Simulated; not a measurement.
Computed with an electronic-structure code, DFT PBE, scalar-relativistic, plane waves, PAW. All cells share a 420 eV cutoff and Γ-centred k meshes spaced at most about 0.3 Å⁻¹ (about 0.25 or finer for metals, 2π included). Spin is collinear in cells that carry moments; the others ran without spin or lost their moments.

Each guess is relaxed in cell and atoms at zero pressure, on a coarse mesh first where it starts far from rest and then on a converged one. The steps can't lower the symmetry of the start, but it can rise. Energies are static (0 K, no zero-point motion).

Two unrelaxed guesses for Sc₃B₂N:

Guess 1.

```cif
data_structure
_symmetry_space_group_name_H-M 'I4/mmm'
_symmetry_Int_Tables_number 139
_cell_length_a 3.7273
_cell_length_b 3.7273
_cell_length_c 9.4493
_cell_angle_alpha 90.000
_cell_angle_beta 90.000
_cell_angle_gamma 90.000
_cell_volume 131.28
loop_
_atom_site_label
_atom_site_type_symbol
_atom_site_symmetry_multiplicity
_atom_site_Wyckoff_symbol
_atom_site_fract_x
_atom_site_fract_y
_atom_site_fract_z
_atom_site_occupancy
Sc1 Sc 4 d 0.00000 0.50000 0.25000 1
Sc2 Sc 2 b 0.50000 0.50000 0.00000 1
B1 B 4 e 0.50000 0.50000 0.19071 1
N1 N 2 a 0.00000 0.00000 0.00000 1
```

Guess 2.

```cif
data_structure
_symmetry_space_group_name_H-M 'P6/mmm'
_symmetry_Int_Tables_number 191
_cell_length_a 4.7896
_cell_length_b 4.7896
_cell_length_c 3.7754
_cell_angle_alpha 90.000
_cell_angle_beta 90.000
_cell_angle_gamma 120.000
_cell_volume 75.00
loop_
_atom_site_label
_atom_site_type_symbol
_atom_site_symmetry_multiplicity
_atom_site_Wyckoff_symbol
_atom_site_fract_x
_atom_site_fract_y
_atom_site_fract_z
_atom_site_occupancy
Sc1 Sc 3 g 0.50000 0.00000 0.50000 1
B1 B 2 c 0.33333 0.66667 0.00000 1
N1 N 1 a 0.00000 0.00000 0.00000 1
```

Problem. Where do they end, and which end is lower?

Solution. Guess 1 ends lower, by 0.84 eV/atom. Guess 1: I4/mmm at 10.9 Å³/atom → I4/mmm at 15.9 Å³/atom; Guess 2: P6/mmm at 12.5 Å³/atom → P6/mmm at 17.9 Å³/atom. Counting B or Sc atoms around N (for each partner element, those within 1.25 times its shortest distance or 1.15 times the sum of covalent radii, where it is the nearest in units of that sum or under 1.3; the shortest distance is added where it is long for a bond), the end of guess 1 has N 2 and the end of guess 2 has N 12 from 3.5 Å. End of guess 1. Conventional cell: a = 5.053 Å, c = 7.468 Å. Sc on a site of symmetry -4m2 has 4 B at 2.57 Å; B is surrounded by 1 N at 1.38 Å, 1 Sc at 2.35 Å and 4 Sc at 2.57 Å; N has 2 B at 1.38 Å; 1 more site not described. End of guess 2. Conventional cell: a = 6.364 Å, c = 3.070 Å. Sc is surrounded by 4 B at 2.39 Å and 6 Sc at 3.07–3.18 Å; around B lie 6 Sc at 2.39 Å; around N lie 2 N at 3.07 Å (long contacts).

Ends held by symmetry can be saddle points. Neither end is the lowest form computed: that has space group P4mm (No. 99) and lies 0.59 eV/atom below the better end. The magnetic state reached may not be the lowest. Some candidate types were left out of the draw beforehand, so a known form may be missing.
